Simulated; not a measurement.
# Al₅C₃N at a changed volume — Al-27 NMR of the central transition

Cell: a structure deposited in the COD, relaxed with PBE at fixed cell and then changed (volume scaled by 0.97, ions relaxed).

```cif
data_Al5C3N
_symmetry_space_group_name_H-M 'P6_3mc'
_symmetry_Int_Tables_number 186
_cell_length_a 3.2479
_cell_length_b 3.2479
_cell_length_c 21.4511
_cell_angle_alpha 90.000
_cell_angle_beta 90.000
_cell_angle_gamma 120.000
loop_
_atom_site_label
_atom_site_type_symbol
_atom_site_symmetry_multiplicity
_atom_site_Wyckoff_symbol
_atom_site_fract_x
_atom_site_fract_y
_atom_site_fract_z
Al1 Al 2 a 0.0000 0.0000 0.1590
Al3 Al 2 b 0.3333 0.6667 0.2626
Al5 Al 2 b 0.3333 0.6667 0.0446
Al7 Al 2 a 0.0000 0.0000 0.3476
Al9 Al 2 b 0.3333 0.6667 0.4529
C11 C 2 a 0.0000 0.0000 0.0020
C13 C 2 a 0.0000 0.0000 0.2489
C15 C 2 b 0.3333 0.6667 0.3657
N N 2 b 0.3333 0.6667 0.1298
```

One atom of each set is listed.

Computed with an electronic-structure code: DFT, PBE, plane waves and PAW, scalar-relativistic, 420 eV cutoff, Γ-centred 10×10×2 k-points, Fermi–Dirac smearing 0.02 eV.

Al-27 has I = 5/2 and Q = 146.6 mb (Pyykkö 2018); at 16.4 T its Larmor frequency is ν₀ = 182.1 MHz. Only the quadrupole interaction is simulated: positions count from each site's isotropic chemical shift, and shift anisotropy, dipolar and J coupling are left out.

The Al sites: Al1 (2 atoms; 1 C at 1.93 Å, 3 N at 1.98 Å); Al3 (2 atoms; 4 C at 1.90–2.21 Å; also 1 N at 2.85 Å); Al5 (2 atoms; 1 N at 1.83 Å, 3 C at 2.09 Å); Al7 (2 atoms; 4 C at 1.92–2.12 Å; also 1 C at 3.31 Å); Al9 (2 atoms; 4 C at 1.87–2.15 Å).

Fitted components of the simulated spectrum:

```
component  |C_Q| (MHz)     η
        A         7.84  0.00
        B         12.0  0.00
        C         15.0  0.00
        D         16.9  0.00
        E         23.2  0.00
```

Question: Which site most likely gives which component?

Answer: By the calculation, A is Al1, B is Al5, C is Al7, D is Al9, E is Al3. An axis of threefold or higher order runs through Al1, Al5, Al7, Al9 and Al3, so V_zz lies along it and η is zero.

At this changed cell the PBE pressure is 10 GPa.

Cost: the run behind this (18 atoms in its input) took 41 s of wall time on one thread of Intel Xeon Platinum 8488C (Sapphire Rapids), with a peak memory of 0.63 GiB. Command: `dft run input.yaml --threads 1 --pin off --max-ram 3072MiB --backend cpu --events-out ev --progress --plain --runs-dir out`. The host was shared, so the time is rough. The program was a development build.
